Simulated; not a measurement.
Structure: an ordered 8-atom cell of Sc3BN4 on the wurtzite lattice (P3m1) (no longer in that coordination), at its r2SCAN minimum. It is trigonal, P3m1 (No. 156); conventional cell a = 3.388 Å, c = 10.091 Å, 12.54 Å³ an atom. Around B lie 4 N at 1.42–2.01 Å; around Sc lie 4 N at 2.07–2.09 Å; around Sc lie 5 N at 2.02–2.40 Å; around Sc lie 4 N at 2.08–2.12 Å; around N lie 1 B at 1.42 Å and 3 Sc at 2.02 Å; around N lie 4 Sc at 2.08–2.09 Å; around N lie 4 Sc at 2.07–2.11 Å; around N lie 3 B at 2.01 Å and 2 Sc at 2.12–2.40 Å.

```cif
data_structure
_symmetry_space_group_name_H-M 'P 1'
_symmetry_Int_Tables_number 1
_cell_length_a 3.3877
_cell_length_b 3.3877
_cell_length_c 10.0908
_cell_angle_alpha 90.000
_cell_angle_beta 90.000
_cell_angle_gamma 120.000
_cell_volume 100.29
loop_
_atom_site_label
_atom_site_type_symbol
_atom_site_fract_x
_atom_site_fract_y
_atom_site_fract_z
_atom_site_occupancy
B1 B 0.33333 0.66667 0.02222 1
Sc1 Sc 0.33333 0.66667 0.48950 1
Sc2 Sc 0.66667 0.33333 0.21375 1
Sc3 Sc 0.66667 0.33333 0.76608 1
N1 N 0.33333 0.66667 0.16286 1
N2 N 0.33333 0.66667 0.69695 1
N3 N 0.66667 0.33333 0.42258 1
N4 N 0.66667 0.33333 0.97606 1
```

3 runs of the program on this cell differ in the functional (and in the settings that go with it). Levels are in eV from each run's valence top; v1 is the last filled band, c1 the first empty one.

Run A, mean stress 0.0 GPa (compression positive):

| point | v4 | v3 | v2 | v1 | c1 | c2 |
| --- | --- | --- | --- | --- | --- | --- |
| Γ | -1.04 | -0.47 | -0.33 | -0.33 | 2.09 | 4.90 |
| M | -0.58 | -0.28 | -0.17 | -0.08 | 3.69 | 3.78 |
| K | -0.79 | -0.39 | -0.35 | -0.14 | 3.40 | 3.73 |

Run B, mean stress -1.4 GPa (compression positive):

| point | v4 | v3 | v2 | v1 | c1 | c2 |
| --- | --- | --- | --- | --- | --- | --- |
| Γ | -1.13 | -0.61 | -0.18 | -0.18 | 3.56 | 6.76 |
| M | -0.67 | -0.33 | -0.28 | -0.03 | 5.26 | 5.34 |
| K | -0.84 | -0.44 | -0.43 | -0.20 | 5.03 | 5.36 |

Run C, mean stress -1.3 GPa (compression positive):

| point | v4 | v3 | v2 | v1 | c1 | c2 |
| --- | --- | --- | --- | --- | --- | --- |
| Γ | -1.11 | -0.60 | -0.20 | -0.20 | 2.85 | 6.03 |
| M | -0.66 | -0.32 | -0.28 | -0.03 | 4.53 | 4.61 |
| K | -0.82 | -0.43 | -0.42 | -0.21 | 4.29 | 4.62 |

Question: Match the runs to r2SCAN, HSE06, PBE0.

Answer: A is r2SCAN, B is PBE0, C is HSE06. In order of the gap: r2SCAN 2.09, HSE06 2.85, PBE0 3.56 eV. The stress vanishes for r2SCAN, which relaxed the cell.

The calculation is spin-unpolarised, and the structure need not be a phase that has been made.

The program warns that its thresholds are loose for a hybrid's stress.

The meshes of the hybrids are coarse, so their gaps aren't converged to the digits shown.

Wall time of the runs with 8 atoms in the input: PBE band structure, 3 s; r2SCAN single point, 5.4 s; PBE relaxation, 12 s; r2SCAN relaxation, 17 s; HSE06 single point, 37 s; PBE0 single point, 39 s. They ran on 4 threads of AMD EPYC 9B45 (Zen 5). Launch command: `dft run input.yaml --threads 4 --pin off --max-ram 6451MiB --backend cpu --events-out ev --progress --plain --runs-dir out`. The times give a sense of scale, and aren't a controlled comparison. The hosts were shared with other jobs. The program was a development build.
